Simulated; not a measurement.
Theory: DFT PBE, scalar-relativistic, plane waves, PAW. All cells share a 420 eV cutoff and Γ-centred k meshes spaced about 0.3 Å⁻¹ or finer (0.25 for metals, 2π included). No spin polarisation.

Relaxed structures of Si6As, with energies over the first row. Coordination counts Si atoms around As (those within 1.25 times the shortest such distance or 1.15 times the sum of covalent radii; a plus sign parts nearer from farther groups; the shortest distance is added where it is long for a bond).

```tsv
#	form	sites	V (Å³/atom)	coordination	ΔE (meV/atom)
1	Cmcm	Si 8f, 8f, 8f; As 4c	18.7	As 8+8 from 3.0 Å	0
2	I4/mmm	Si 4d, 8f; As 2a	17.5	As 8 from 2.8 Å	89
```

A further structure, relaxed alike:

```cif
data_structure
_symmetry_space_group_name_H-M 'P-3m1'
_symmetry_Int_Tables_number 164
_cell_length_a 3.8268
_cell_length_b 3.8268
_cell_length_c 24.1550
_cell_angle_alpha 90.000
_cell_angle_beta 90.000
_cell_angle_gamma 120.000
_cell_volume 306.34
loop_
_atom_site_label
_atom_site_type_symbol
_atom_site_symmetry_multiplicity
_atom_site_Wyckoff_symbol
_atom_site_fract_x
_atom_site_fract_y
_atom_site_fract_z
_atom_site_occupancy
Si1 Si 2 d 0.66667 0.33333 0.72074 1
Si2 Si 2 d 0.66667 0.33333 0.62335 1
Si3 Si 2 c 0.00000 0.00000 0.75394 1
Si4 Si 2 d 0.33333 0.66667 0.98332 1
Si5 Si 2 d 0.33333 0.66667 0.88532 1
Si6 Si 2 c 0.00000 0.00000 0.14802 1
As1 As 2 d 0.33333 0.66667 0.57954 1
```

Question: Where does it fall in the ranking, and at what energy?

Answer: It is the lowest, 304 meV/atom below row 1, with space group P-3m1 (No. 164) and 21.9 Å³/atom. Counting Si atoms around As, this cell has As 3 and row 1 has As 8+8 from 3.0 Å. This cell holds Si–Si nets (shortest 2.35 Å); row 1 holds Si–Si bonds in all directions (shortest 2.32 Å). Si on its first site has 4 Si at 2.35 Å; around Si on its second site lie 1 Si at 2.35 Å and 3 As at 2.45 Å; around Si on its third site lie 4 Si at 2.35–2.37 Å; As is surrounded by 3 Si at 2.45 Å; 3 more sites not described.

No dispersion correction is applied, so the spacing and binding between layers, chains or molecules are poorly described (P-3m1), and this can change margins and order among such cells. With atoms moved at random, the further cell came back. Row 1 and row 2 had no clear such test and can be saddle points. Some types were kept out of the candidates beforehand, so the set may lack a known form.

Timing: 3 of the runs behind this (PBE cell relaxation; inputs of 7 to 14 atoms) took 1.7 to 30 min of wall time each, on one thread of Intel Xeon at 2.5 GHz (Skylake/Cascade Lake). Launch command: `dft run input.yaml --threads 1 --pin off --max-ram 2560MiB --backend cpu --events-out ev --progress --plain --runs-dir out`. The hosts were shared with other jobs. The program was a development build.
